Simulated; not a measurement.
**Formation energy and levels of the vacancy V_N (site 1) in Si3N4 (P6_3/m)**

Charge states of V_N (site 1) in Si3N4 (P6_3/m), set against the band edges. Model: a cell of 126 host atoms with 1 N taken out.

Main program and level: unnamed code; place-levels on PBEsol runs: charge-transition levels and formation energies with image-charge correction and potential alignment at the atomic sites; PAW set soft_1.

## Step 1: Set-up

The cell holds 125 atoms: 54 Si and 71 N. Its edges and angles: a = 12.810 Å, b = 12.810 Å, c = 8.469 Å, α = 90.0°, β = 90.0°, γ = 120.0°. It derives from Si3N4 (space group P6_3/m). Nearest the centre at fractional (0.576, 0.453, 0.583): Si59 at 1.69 Å, Si100 at 1.69 Å, Si56 at 1.69 Å, N62 at 2.70 Å, N81 at 2.73 Å, N122 at 2.73 Å, N74 at 2.73 Å, N115 at 2.73 Å.

Screening for the image-charge correction: ε∞ = (4.29, 4.29, 4.37), ε0 = (8.29, 8.29, 8.25), from a response run on this crystal (DFPT, PBEsol) at that run's own cell.

The relaxed host is scaled by −3.0 % along all axes; the dielectric constants are those of the unstrained host.

The cell's shortest repeat is 8.5 Å.

## Step 2: Charge states

A transition level is the Fermi level at which two charge states cost the same, so each charge needs its own total energy, at its own relaxed structure.

Each atom starts 0.05 Å or so off its site in a random direction: a symmetric start keeps its symmetry, and would miss off-centre moves and Jahn–Teller distortions. Forces are taken at one point at (¼, ¼, ¼). The cell holds 1 electron fewer than the neutral one, with a uniform background that keeps it neutral on the whole.

The sampling was tested on the host first: at the k-points planned (1x1x1 shifted 0.25 0.25 0.25) its energy lies 0.000 eV an atom from the dense-mesh value, under the bound of 0.02 eV set for this test; that bounds the host's error, not the defect's.

One of the inputs; charge, spin and start change from state to state.

qp1.relax/input.yaml reads:

```yaml
crystal:
  lattice:
    - [11.09358531, 6.40488446, 0.0]
    - [-11.09358531, 6.40488446, 0.0]
    - [0.0, 0.0, 8.46884431]
  atoms:
    - { symbol: Si, position: [0.01950046, 0.80655545, 0.25] }
    - { symbol: Si, position: [0.3528338, 0.47322211, 0.25] }
    - { symbol: Si, position: [0.68616713, 0.13988878, 0.25] }
    - { symbol: Si, position: [0.21294502, 0.01950046, 0.08333333] }
    - { symbol: Si, position: [0.54627835, 0.68616713, 0.08333333] }
    - { symbol: Si, position: [0.87961168, 0.3528338, 0.08333333] }
    - { symbol: Si, position: [0.13988878, 0.45372165, 0.08333333] }
    - { symbol: Si, position: [0.47322211, 0.12038832, 0.08333333] }
    - { symbol: Si, position: [0.80655545, 0.78705498, 0.08333333] }
    - { symbol: Si, position: [0.19344455, 0.21294502, 0.25] }
    - { symbol: Si, position: [0.52677789, 0.87961168, 0.25] }
    - { symbol: Si, position: [0.86011122, 0.54627835, 0.25] }
    - { symbol: Si, position: [0.12038832, 0.6471662, 0.25] }
    - { symbol: Si, position: [0.45372165, 0.31383287, 0.25] }
    - { symbol: Si, position: [0.78705498, 0.98049954, 0.25] }
    - { symbol: Si, position: [0.31383287, 0.86011122, 0.08333333] }
    - { symbol: Si, position: [0.6471662, 0.52677789, 0.08333333] }
    - { symbol: Si, position: [0.98049954, 0.19344455, 0.08333333] }
    - { symbol: "N", position: [0.0, 0.66666667, 0.25] }
    - { symbol: "N", position: [0.33333333, 0.33333333, 0.25] }
    - { symbol: "N", position: [0.66666667, 0.0, 0.25] }
    - { symbol: "N", position: [0.0, 0.33333333, 0.08333333] }
    - { symbol: "N", position: [0.33333333, 0.0, 0.08333333] }
    - { symbol: "N", position: [0.66666667, 0.66666667, 0.08333333] }
    - { symbol: "N", position: [0.21345843, 0.45653274, 0.25] }
    - { symbol: "N", position: [0.54679176, 0.12319941, 0.25] }
    - { symbol: "N", position: [0.8801251, 0.78986608, 0.25] }
    - { symbol: "N", position: [0.09025902, 0.8801251, 0.08333333] }
    - { symbol: "N", position: [0.42359235, 0.54679176, 0.08333333] }
    - { symbol: "N", position: [0.75692569, 0.21345843, 0.08333333] }
    - { symbol: "N", position: [0.12319941, 0.57640765, 0.08333333] }
    - { symbol: "N", position: [0.45653274, 0.24307431, 0.08333333] }
    - { symbol: "N", position: [0.78986608, 0.90974098, 0.08333333] }
    - { symbol: "N", position: [0.21013392, 0.09025902, 0.25] }
    - { symbol: "N", position: [0.54346726, 0.75692569, 0.25] }
    - { symbol: "N", position: [0.87680059, 0.42359235, 0.25] }
    - { symbol: "N", position: [0.1198749, 0.21013392, 0.08333333] }
    - { symbol: "N", position: [0.45320824, 0.87680059, 0.08333333] }
    - { symbol: "N", position: [0.78654157, 0.54346726, 0.08333333] }
    - { symbol: "N", position: [0.24307431, 0.78654157, 0.25] }
    - { symbol: "N", position: [0.57640765, 0.45320824, 0.25] }
    - { symbol: "N", position: [0.90974098, 0.1198749, 0.25] }
    - { symbol: Si, position: [0.01950046, 0.80655545, 0.58333333] }
    - { symbol: Si, position: [0.3528338, 0.47322211, 0.58333333] }
    - { symbol: Si, position: [0.68616713, 0.13988878, 0.58333333] }
    - { symbol: Si, position: [0.21294502, 0.01950046, 0.41666667] }
    - { symbol: Si, position: [0.54627835, 0.68616713, 0.41666667] }
    - { symbol: Si, position: [0.87961168, 0.3528338, 0.41666667] }
    - { symbol: Si, position: [0.13988878, 0.45372165, 0.41666667] }
    - { symbol: Si, position: [0.47322211, 0.12038832, 0.41666667] }
    - { symbol: Si, position: [0.80655545, 0.78705498, 0.41666667] }
    - { symbol: Si, position: [0.19344455, 0.21294502, 0.58333333] }
    - { symbol: Si, position: [0.52677789, 0.87961168, 0.58333333] }
    - { symbol: Si, position: [0.86011122, 0.54627835, 0.58333333] }
    - { symbol: Si, position: [0.12038832, 0.6471662, 0.58333333] }
    - { symbol: Si, position: [0.45372165, 0.31383287, 0.58333333] }
    - { symbol: Si, position: [0.78705498, 0.98049954, 0.58333333] }
    - { symbol: Si, position: [0.31383287, 0.86011122, 0.41666667] }
    - { symbol: Si, position: [0.6471662, 0.52677789, 0.41666667] }
    - { symbol: Si, position: [0.98049954, 0.19344455, 0.41666667] }
    - { symbol: "N", position: [0.0, 0.66666667, 0.58333333] }
    - { symbol: "N", position: [0.33333333, 0.33333333, 0.58333333] }
    - { symbol: "N", position: [0.66666667, 0.0, 0.58333333] }
    - { symbol: "N", position: [0.0, 0.33333333, 0.41666667] }
    - { symbol: "N", position: [0.33333333, 0.0, 0.41666667] }
    - { symbol: "N", position: [0.66666667, 0.66666667, 0.41666667] }
    - { symbol: "N", position: [0.21345843, 0.45653274, 0.58333333] }
    - { symbol: "N", position: [0.54679176, 0.12319941, 0.58333333] }
    - { symbol: "N", position: [0.8801251, 0.78986608, 0.58333333] }
    - { symbol: "N", position: [0.09025902, 0.8801251, 0.41666667] }
    - { symbol: "N", position: [0.42359235, 0.54679176, 0.41666667] }
    - { symbol: "N", position: [0.75692569, 0.21345843, 0.41666667] }
    - { symbol: "N", position: [0.12319941, 0.57640765, 0.41666667] }
    - { symbol: "N", position: [0.45653274, 0.24307431, 0.41666667] }
    - { symbol: "N", position: [0.78986608, 0.90974098, 0.41666667] }
    - { symbol: "N", position: [0.21013392, 0.09025902, 0.58333333] }
    - { symbol: "N", position: [0.54346726, 0.75692569, 0.58333333] }
    - { symbol: "N", position: [0.87680059, 0.42359235, 0.58333333] }
    - { symbol: "N", position: [0.1198749, 0.21013392, 0.41666667] }
    - { symbol: "N", position: [0.45320824, 0.87680059, 0.41666667] }
    - { symbol: "N", position: [0.78654157, 0.54346726, 0.41666667] }
    - { symbol: "N", position: [0.24307431, 0.78654157, 0.58333333] }
    - { symbol: "N", position: [0.90974098, 0.1198749, 0.58333333] }
    - { symbol: Si, position: [0.01950046, 0.80655545, 0.91666667] }
    - { symbol: Si, position: [0.3528338, 0.47322211, 0.91666667] }
    - { symbol: Si, position: [0.68616713, 0.13988878, 0.91666667] }
    - { symbol: Si, position: [0.21294502, 0.01950046, 0.75] }
    - { symbol: Si, position: [0.54627835, 0.68616713, 0.75] }
    - { symbol: Si, position: [0.87961168, 0.3528338, 0.75] }
    - { symbol: Si, position: [0.13988878, 0.45372165, 0.75] }
    - { symbol: Si, position: [0.47322211, 0.12038832, 0.75] }
    - { symbol: Si, position: [0.80655545, 0.78705498, 0.75] }
    - { symbol: Si, position: [0.19344455, 0.21294502, 0.91666667] }
    - { symbol: Si, position: [0.52677789, 0.87961168, 0.91666667] }
    - { symbol: Si, position: [0.86011122, 0.54627835, 0.91666667] }
    - { symbol: Si, position: [0.12038832, 0.6471662, 0.91666667] }
    - { symbol: Si, position: [0.45372165, 0.31383287, 0.91666667] }
    - { symbol: Si, position: [0.78705498, 0.98049954, 0.91666667] }
    - { symbol: Si, position: [0.31383287, 0.86011122, 0.75] }
    - { symbol: Si, position: [0.6471662, 0.52677789, 0.75] }
    - { symbol: Si, position: [0.98049954, 0.19344455, 0.75] }
    - { symbol: "N", position: [0.0, 0.66666667, 0.91666667] }
    - { symbol: "N", position: [0.33333333, 0.33333333, 0.91666667] }
    - { symbol: "N", position: [0.66666667, 0.0, 0.91666667] }
    - { symbol: "N", position: [0.0, 0.33333333, 0.75] }
    - { symbol: "N", position: [0.33333333, 0.0, 0.75] }
    - { symbol: "N", position: [0.66666667, 0.66666667, 0.75] }
    - { symbol: "N", position: [0.21345843, 0.45653274, 0.91666667] }
    - { symbol: "N", position: [0.54679176, 0.12319941, 0.91666667] }
    - { symbol: "N", position: [0.8801251, 0.78986608, 0.91666667] }
    - { symbol: "N", position: [0.09025902, 0.8801251, 0.75] }
    - { symbol: "N", position: [0.42359235, 0.54679176, 0.75] }
    - { symbol: "N", position: [0.75692569, 0.21345843, 0.75] }
    - { symbol: "N", position: [0.12319941, 0.57640765, 0.75] }
    - { symbol: "N", position: [0.45653274, 0.24307431, 0.75] }
    - { symbol: "N", position: [0.78986608, 0.90974098, 0.75] }
    - { symbol: "N", position: [0.21013392, 0.09025902, 0.91666667] }
    - { symbol: "N", position: [0.54346726, 0.75692569, 0.91666667] }
    - { symbol: "N", position: [0.87680059, 0.42359235, 0.91666667] }
    - { symbol: "N", position: [0.1198749, 0.21013392, 0.75] }
    - { symbol: "N", position: [0.45320824, 0.87680059, 0.75] }
    - { symbol: "N", position: [0.78654157, 0.54346726, 0.75] }
    - { symbol: "N", position: [0.24307431, 0.78654157, 0.91666667] }
    - { symbol: "N", position: [0.57640765, 0.45320824, 0.91666667] }
    - { symbol: "N", position: [0.90974098, 0.1198749, 0.91666667] }
  host:
    repeats: [1, 1, 3]
    atoms:
      - { symbol: Si, position: [0.01950046, 0.80655545, 0.75] }
      - { symbol: Si, position: [0.3528338, 0.47322211, 0.75] }
      # ... 40 more atoms of the perfect host
total_charge: 1
basis:
  ecutwfc: 420
  xc_grid: 2
hamiltonian:
  xc: pbesol
  pseudopotentials: { kind: paw, paw: { folder: soft_1 }, xc_functional: pbe }
kpoints:
  mp_grid: { grid: [1, 1, 1], shift: [0.25, 0.25, 0.25] }
scf:
  occupations: { method: fixed }
  max_iter: 80
output:
  forces: true
  charged_corrections:
    epsilon: [4.29, 4.29, 4.37]
    static_epsilon: [8.29, 8.29, 8.25]
    defect_position: [0.576408, 0.453208, 0.583333]
relax:
  f_tol: 0.02
  max_steps: 80
  random_displacement: { amplitude: 0.05, seed: 1170 }
checkpoint:
  write: "../qp1.relax.run"
  compress: false
  write_wavefunctions: true
  write_every: 100000
```

The run is started by

```sh
$ dft run input.yaml --threads 4 --pin off --max-ram 15073MiB --backend cpu --events-out ev --progress --plain --runs-dir out
```

Defect states can disperse in a cell of this size, so the energy is taken again at a 2×2×2 shifted mesh, on the relaxed structure.

The run of this state that the levels use, under PBEsol:

qp1.point/input.yaml reads:

```yaml
crystal:
  checkpoint: "../qp1.relax.run"
  host: checkpoint
total_charge: 1
basis:
  ecutwfc: 420
  xc_grid: 2
hamiltonian:
  xc: pbesol
  pseudopotentials: { kind: paw, paw: { folder: soft_1 }, xc_functional: pbe }
kpoints:
  mp_grid: { grid: [2, 2, 2], shift: [0.5, 0.5, 0.5] }
scf:
  occupations: { method: fermi_dirac, width: 0.01 }
  max_iter: 80
output:
  forces: true
  eigenvalues: true
  charged_corrections:
    epsilon: [4.29, 4.29, 4.37]
    static_epsilon: [8.29, 8.29, 8.25]
    defect_position: [0.576408, 0.453208, 0.583333]
  eigenstates: { localisation: true }
  populations: true
  band_densities: [{ bands: [v1, v1] }, { bands: [c1, c1] }]
  write_density: true
  write_potential: true
  volumetric_format: npy
  elf: true
checkpoint:
  read: "../qp1.relax.run"
  write: "../qp1.point.run"
  compress: false
  write_wavefunctions: false
  write_every: 100000
```

Relaxations under PBEsol at one point at (¼, ¼, ¼); times on 4 threads of Arm Neoverse V2, shared host:

```
charge  moment (μB)  occupations    outcome  steps  largest displacement against the far atoms (Å)     time
     0            1        fixed  converged     16                                            0.33   11 min
    +1            0        fixed  converged      6                                            0.14  2.1 min
    +2            1        fixed  converged      6                                            0.14  5.7 min
    +3            0        fixed  converged      6                                            0.14  2.7 min
    +3            2        fixed  converged      9                                            0.14   10 min
```

Single points under PBEsol at a 2×2×2 shifted mesh; times on 4 threads of Arm Neoverse V2, shared host:

```
charge  moment (μB)  occupations    outcome     time
     0            1  fermi-dirac  converged  6.1 min
    +1            0  fermi-dirac  converged  2.7 min
    +2            1  fermi-dirac  converged  7.2 min
    +3            0  fermi-dirac  converged  3.5 min
    +3            2  fermi-dirac  converged  7.3 min
```

Distances (Å) from the ideal centre to the nearest atoms after relaxation with PBEsol:

```
charge  moment (μB)       1.       2.       3.      4.      5.      6.
     0            1  Si 1.37  Si 1.58  Si 1.59  N 2.55  N 2.61  N 2.61
    +1            0  Si 1.60  Si 1.60  Si 1.62  N 2.60  N 2.62  N 2.62
    +2            1  Si 1.59  Si 1.60  Si 1.62  N 2.60  N 2.62  N 2.62
    +3            0  Si 1.59  Si 1.60  Si 1.62  N 2.60  N 2.62  N 2.62
    +3            2  Si 1.60  Si 1.60  Si 1.61  N 2.60  N 2.62  N 2.62
```

(Continued in part 2 of 2.)

[Logs are printed without paths, hosts, clocks, repeated set-up lines and the standing remarks that a program may print on its own settings, such as how far it seeks lower states.]

[Hosts, paths, dates, database ids (printed as entryN), source tags and the programs' standing remarks are cut or masked in the printed files.]

[Where a table of states has a column of steps, it counts the stored structures, which are thinned; the runs took as many ionic steps or more.]

[A defect's name tells the site on which it was built; relaxed atoms can leave that site.]

[For some hosts the program warned that the k-mesh of the response run may be too coarse for force constants and the static dielectric constant; such warnings are not shown here.]
